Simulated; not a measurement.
**YF₃: relaxation step by step**

The guess for YF₃ was made by a generator: 6-connected net, bridging atoms on its edges (I4_1/amd, No. 141). Its size is a rough estimate.

```
Y F
1.0
    -4.81641    4.81641    2.62922
     4.81641   -4.81641    2.62922
     4.81641    4.81641   -2.62922
Y F
2 6
Direct
  0.00000 0.00000 0.00000
  0.75000 0.25000 0.50000
  0.50000 0.50000 0.00000
  0.87500 0.62500 0.75000
  0.87500 0.12500 0.25000
  0.87500 0.12500 0.75000
  0.37500 0.12500 0.25000
  0.25000 0.75000 0.50000
```

Computed with DFT PBE, scalar-relativistic, plane waves, PAW. Cutoff 420 eV, Gaussian smearing, Γ-centred meshes. Cell and atoms relax first on a coarse mesh and then on a converged one. In between, the cell is made exact in the group found at 0.06 Å. The steps can't lower the symmetry of their start. No spin polarisation.

Steps on the 4×4×4 mesh (8 atoms, 9 steps). The free energy counts from the last step; the plane-wave basis is renewed at times, which shifts energy and pressure.

| step | ΔF (meV/atom) | V (Å³/atom) | P (GPa) |
| --- | --- | --- | --- |
| 1 | 637.1 | 30.50 | -12.54 |
| 2 | 358.0 | 26.98 | -11.46 |
| 3 | 146.0 | 23.95 | -9.04 |
| 4 | 17.7 | 21.27 | -4.06 |
| 5 | -3.6 | 19.82 | 0.52 |
| 6 | -3.5 | 19.96 | -0.01 |
| 7 | 0.2 | 19.96 | -0.43 |
| 8 | -0.3 | 19.84 | 0.03 |
| 9 | 0.0 | 19.84 | 0.00 |

The relaxed structure, after a last relaxation on the converged mesh:

```cif
data_structure
_symmetry_space_group_name_H-M 'I4_1/amd:1'
_symmetry_Int_Tables_number 141
_cell_length_a 8.5113
_cell_length_b 8.5113
_cell_length_c 4.3816
_cell_angle_alpha 90.000
_cell_angle_beta 90.000
_cell_angle_gamma 90.000
_cell_volume 317.42
loop_
_atom_site_label
_atom_site_type_symbol
_atom_site_symmetry_multiplicity
_atom_site_Wyckoff_symbol
_atom_site_fract_x
_atom_site_fract_y
_atom_site_fract_z
_atom_site_occupancy
Y1 Y 4 a 0.00000 0.00000 0.00000 1
F1 F 4 b 0.00000 0.00000 0.50000 1
F2 F 8 c 0.25000 0.50000 0.37500 1
```

The symmetry stays I4_1/amd (No. 141). The volume per atom shrinks by 34.9 %, from 30.5 to 19.8 Å³. The shortest distance goes from 2.50 Å (Y–F) to 2.19 Å (Y–F). The energy falls by about 0.64 eV/atom (the start's value is from the coarse mesh). Around Y lie 6 F at 2.19–2.20 Å; F on a site of symmetry -4m2 is surrounded by 2 Y at 2.19 Å and 4 F at 2.69 Å; F on a site of symmetry 2/m is surrounded by 2 Y at 2.20 Å and 2 F at 2.69 Å.

```
Volume per atom                          : 19.84 Å³
Density                                  : 3.05 g/cm³
Energy over the elements                 : −4.049 eV/atom
Gap on the 6×6×6 mesh of the 8-atom cell : 6.60 eV
```

The zero of energy is the elements' standard structures at the same level (F₂ as a molecule); no fitted shifts are applied.

The last run used Gaussian smearing of 0.02 eV. Kohn–Sham gaps at this level usually fall short of measured ones. A later test with randomly moved atoms led to a structure 7 meV/atom lower, so this end is a saddle point or a shallow minimum. In all, the 3 runs took 90 s on 1 thread of Arm Neoverse V1 (shared host).
